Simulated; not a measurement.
# Relaxing lithium (dhcp)

Theory: DFT, LDA (PW92), plane waves (420 eV) with PAW, scalar-relativistic. The PAW files were generated under PBE, with cores re-solved for the functional.

k-point mesh 12×12×3, Fermi-Dirac smearing 0.1 eV, no spin polarisation. Cell and atoms relax.

Starting structure:

```yaml
crystal:
  lattice:
    - [3.12643, 0.00000, 0.00000]
    - [-1.56321, 2.70756, 0.00000]
    - [0.00000, 0.00000, 10.21091]
  atoms:
    - { symbol: Li, position: [0.00000, 0.00000, 0.00000] }
    - { symbol: Li, position: [0.00000, 0.00000, 0.50000] }
    - { symbol: Li, position: [0.33333, 0.66667, 0.25000] }
    - { symbol: Li, position: [0.66667, 0.33333, 0.75000] }
```

Task: What cell does the relaxation end in?

Result: P6_3/mmc with a = 2.997 Å, c = 9.760 Å (c/a = 3.257); 18.98 Å³ per atom against 21.61 at the start (-12.2 %).

Task: How much energy does the relaxation gain?

Result: 14.0 meV per atom.

Timing: the run behind this (4 atoms in its input) needed 2.4 s on 2 threads of Intel Xeon Platinum 8488C (Sapphire Rapids). The host was shared, so the time is rough. The program was a development build.
